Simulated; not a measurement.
Level of theory: DFT PBE, scalar-relativistic, plane waves, PAW. Settings: cutoff 420 eV, Γ-centred meshes spaced at most about 0.3 Å⁻¹, and about 0.25 Å⁻¹ or finer for metals (2π included), Gaussian smearing. No spin polarisation.

All energies are static (0 K, no zero-point motion).

Two relaxed structures of La2Ta2O:

A. Space group P4/nmm (No. 129), tetragonal, a = 3.764 Å, c = 18.186 Å. La on its first site has 4 O at 2.32 Å and 8 La at 3.76–3.79 Å; La on its second site has 5 Ta at 3.29–3.36 Å and 4 La at 3.76 Å; Ta on its first site is surrounded by 1 Ta at 2.74 Å, 4 Ta at 2.94 Å and 4 La at 3.36 Å; Ta on its second site has 1 Ta at 2.74 Å, 8 Ta at 2.94–3.06 Å and 1 La at 3.29 Å; around O lie 4 La at 2.32 Å and 4 O at 2.66 Å.

B. Space group P-3m1 (No. 164), trigonal, a = 3.537 Å, c = 10.175 Å. Around La lie 3 O at 2.57 Å, 3 Ta at 3.34 Å and 9 La at 3.54–3.74 Å; around Ta lie 3 Ta at 2.69 Å, 3 La at 3.34 Å and 6 Ta at 3.54 Å; O is surrounded by 6 La at 2.57 Å.

Question: Which would you expect to be lower, and how large is the difference?

Answer: A is lower, by 258 meV/atom. A has space group P4/nmm (No. 129), 25.8 Å³/atom and no gap on its mesh; B has space group P-3m1 (No. 164), 22.0 Å³/atom and no gap. Counting La or Ta atoms around O (for each partner element, those within 1.25 times its shortest distance or 1.15 times the sum of covalent radii, where it is the nearest in units of that sum or under 1.3), A has O 4 and B has O 6. The lower one is the more open, so pressure narrows the difference. Both come from invented guesses.

These runs have no spin–orbit coupling, which can matter for Ta. Cells relaxed within their symmetry can be saddle points.
